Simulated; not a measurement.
# An added N started as a split pair with a N atom in zincblende BN, 65 atoms, charge 0

All numbers come from an electronic-structure code (PAW, plane waves, no spin–orbit coupling) at the single k point (¼, ¼, ¼) without its symmetry partners. The atoms were relaxed with PBEsol in a fixed cell; other functionals are single points on those atoms unless said otherwise. The valence top and gap of the host come from its small cell on a dense mesh, with the band extrema sought between the mesh points, lined up by the mean potential, PBEsol gap 4.30 eV, HSE06 gap 5.80 eV.

Cell: a = 7.212 Å, b = 7.212 Å, c = 7.212 Å, α = 90.00°, β = 90.00°, γ = 90.00°.

Nearest atoms after relaxation, from the placed atom (for vacancies from the middle of the vacant sites): N at 1.27 Å, B at 1.43 Å, B at 1.43 Å, B at 2.20 Å, B at 2.22 Å, N at 2.23 Å, N at 2.23 Å, N at 2.27 Å.

Chemical potentials μ are those of reference phases of the elements at zero temperature by the same functional (the usual solids, diamond for C, grey Sn, and the molecules H2, N2, O2, F2, Cl2, Br2 and S8).

| functional | E(defect) − E(host) − Σ nμ + q·E_VBM (eV) | monopole (eV) | alignment (eV) | formation energy at E_F = VBM (eV) | moment (μB) | wall time, shared host |
| --- | --- | --- | --- | --- | --- | --- |
| PBEsol | 8.83 | 0.00 | 0.00 | 8.83 | 1.0 | 6.5 s on NVIDIA GB200 (relaxation) |
| HSE06 | 9.34 | 0.00 | 0.00 | 9.34 | 1.0 | 9.4 s on NVIDIA GB200 |

HSE06 one-electron levels near the gap (the ten most localised at most), from the host's valence top:

```csv
level (eV),spin,filling,atoms sharing it,element of the atom with most weight
-0.29,down,1.00,48.3,spread
0.94,up,1.00,5.7,N
1.13,up,1.00,5.6,N
1.77,down,1.00,5.0,N
3.84,down,0.00,4.8,N
```

All elements are taken at their own reference at once; growth conditions shift these energies, within the limits that competing phases set.

One k point and a cell of this size can leave errors of several tenths of an eV in such numbers.
